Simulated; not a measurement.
Zr, simple cubic: geometry optimisation

Theory: DFT, PBE, plane waves (420 eV) with PAW, scalar-relativistic.

k-point mesh 11×11×11, Fermi-Dirac smearing 0.1 eV, no spin polarisation. Cell and atoms relax.

Starting structure:

```cif
data_structure
_symmetry_space_group_name_H-M 'P 1'
_symmetry_Int_Tables_number 1
_cell_length_a 2.9296
_cell_length_b 2.9296
_cell_length_c 2.9296
_cell_angle_alpha 90.000
_cell_angle_beta 90.000
_cell_angle_gamma 90.000
_cell_volume 25.14
loop_
_atom_site_label
_atom_site_type_symbol
_atom_site_fract_x
_atom_site_fract_y
_atom_site_fract_z
_atom_site_occupancy
Zr1 Zr 0.00000 0.00000 0.00000 1
```

What cell does the relaxation end in?

Pm-3m with a = 2.913 Å; 24.73 Å³ per atom against 25.14 at the start (-1.6 %).

How much energy does the relaxation gain?

1.4 meV per atom.

Cost: the PBE relaxation behind this took 7.7 s of wall time on one thread (processor not recorded). The program was a development build.
